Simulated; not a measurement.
**What DFT gives for Ge$_{2}$Mo**

```yaml
crystal:
  lattice:
    - [0.00000, 3.18454, 0.00000]
    - [4.37488, -1.59227, 0.00000]
    - [-0.72431, 1.59227, -6.49195]
  atoms:
    - { symbol: Mo, position: [0.84520, 0.39220, 0.70180] }
    - { symbol: Mo, position: [0.15480, 0.60780, 0.29820] }
    - { symbol: Ge, position: [0.16650, 0.25680, 0.96880] }
    - { symbol: Ge, position: [0.87850, 0.74320, 0.03120] }
    - { symbol: Ge, position: [0.59330, 0.80210, 0.60670] }
    - { symbol: Ge, position: [0.39790, 0.19790, 0.39330] }
```

Single point with r2SCAN, no spin polarisation. Cutoff 500 eV, PAW datasets, 6×6×6 Γ-centred k mesh, methfessel-paxton filling (width 0.1824 eV).

(1) What happens at the Fermi level?

(2) What does the stress say?

(3) Is it stable against the elements?

(4) What do density and ELF say about some of the short contacts?

(5) Where is the largest force?

Origin: a known structure type with other elements, at an estimated volume, so it need not be a known compound. Caveats: the k mesh is coarse if the cell is a metal; atoms or cell far from equilibrium; wide smearing.

## Answers

(1) It is a metal, with about 4.1 states/eV a cell as the mean within 0.25 eV of the Fermi level, mostly Mo d (54 %) and Ge p (39 %).

(2) The pressure is 24.0 GPa (compression positive), so with the atoms held at these fractions the cell would first expand; the forces are large, so a full relaxation may end otherwise. The principal stresses 19.2, 23.1, 29.5 GPa differ, so its shape would change too.

(3) 0.29 eV an atom against the elements' usual phases (free molecules for gases, crystals otherwise, with no correction for O₂ or N₂), so at this geometry it isn't bound against them. Relaxing would lower it.

(4) Ge–Ge at 2.33 Å: least valence density 0.55 e/Å³ and ELF 0.66 there. Mo–Ge at 2.44 Å: least valence density 0.55 e/Å³ and ELF 0.48 there. Both are smooth PAW fields, read partly inside the augmentation spheres.

(5) The largest is on Mo1 (and as large on other atoms): 1.98 eV/Å, components (-0.73, 0.28, 1.82). It makes 129° with the line to a nearest neighbour, Ge3 at 2.44 Å.

Run time: the run behind this (6 atoms in its input) took 79 s on one thread (processor not recorded). The program was a development build.
